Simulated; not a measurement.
Method: DFT PBE, scalar-relativistic, plane waves, PAW. Cutoff 420 eV, Γ-centred meshes of about 0.25 Å⁻¹ or finer for metals and 0.3 Å⁻¹ for insulators (2π included), Gaussian smearing. No spin polarisation.

These relaxed cells of Si₄B both derive from the diamond lattice, more or less distorted, and differ in how Si and B are arranged on its sites.

Cell 1.

```xyz
10
Lattice="1.8206 1.0511 15.2198 -1.8206 1.0511 15.2198 0.0000 -2.1022 15.2198" Properties=species:S:1:pos:R:3 pbc="T T T"
Si    0.0000    0.0000   16.6862
Si    0.0000    0.0000   19.0627
Si    0.0000    0.0000   37.5882
Si    0.0000    0.0000   35.2366
Si    0.0000    0.0000    8.0711
Si    0.0000    0.0000   10.4227
Si    0.0000    0.0000   28.9731
Si    0.0000    0.0000   26.5966
B     0.0000    0.0000    0.8427
B     0.0000    0.0000   44.8166
```

Cell 2.

```xyz
10
Lattice="-4.0807 4.0807 2.5572 4.0807 -4.0807 2.5572 4.0807 4.0807 -2.5572" Properties=species:S:1:pos:R:3 pbc="T T T"
Si    1.5083    3.3471    0.1340
Si    2.5724    4.8143   -1.4126
Si    2.5724    0.7336    2.6911
Si    3.3471    2.5724    1.4126
Si   -0.7336    2.5724    2.4232
Si    1.5083   -0.7336    1.1446
Si    0.7336    1.5083    3.9697
Si    4.8143    1.5083   -0.1340
B     0.0000    4.0807    1.2786
B     0.0000    0.0000    0.0000
```

Task: Which ordering is lower in energy, and by how much?

Result: Cell 2 (I4_1/a) is lower; cell 1 (R-3m) lies 126 meV/atom higher. Cell 2, 17.0 Å³/atom, no gap on its mesh: around Si lie 1 B at 2.03 Å and 3 Si at 2.37–2.38 Å; B has 4 Si at 2.03 Å. Cell 1, 17.5 Å³/atom, no gap on its mesh: around Si on its first site lie 3 B at 2.19 Å and 1 Si at 2.38 Å; around Si on its second site lie 4 Si at 2.31–2.38 Å; Si on its third site has 4 Si at 2.30–2.35 Å; B has 1 B at 1.69 Å and 3 Si at 2.19 Å; 1 more site not described.

With atoms moved at random, cell 2 came back. Cell 1 had no clear such test and can be a saddle point. Other orderings may lie lower.

The preference for cell 2 probably comes from how the two orderings accommodate the small boron atom. With boron dispersed, each B sits among four Si at 2.03 Å, close to a normal Si–B single bond, while the Si–Si bonds stay near their length in elemental silicon. Cell 1 instead gathers boron into double layers that must share their in-plane period with the silicon layers. The B–B bond at 1.69 Å is normal, but the Si–B contacts are stretched to 2.19 Å and weakened, while some Si–Si bonds are compressed. Cell 1 also trades Si–B bonds for B–B and Si–Si bonds, and the energy difference alone does not separate this chemical contribution from strain.

The missing gap in both cells fits simple electron counting: each boron brings one electron fewer than a four-bonded network needs, leaving holes in the bonding states. The ordering energy does not establish stability against separation into silicon and boron-rich silicides, whose icosahedral clusters suit electron-poor boron better.

Wall-clock times, where recorded: PBE cell relaxation (2 runs, 10 atoms), 52 s to 2.2 min each on one thread; PBE phonon run, 14 min on 3 threads. They ran on Intel Xeon 6975P-C (Granite Rapids). Launch command of the longest: `dft run input.yaml --threads 3 --pin off --max-ram 7680MiB --backend cpu --events-out ev --progress --plain --runs-dir out`. This isn't a like-for-like benchmark. The hosts were shared, so the times are rough. The program was a development build.
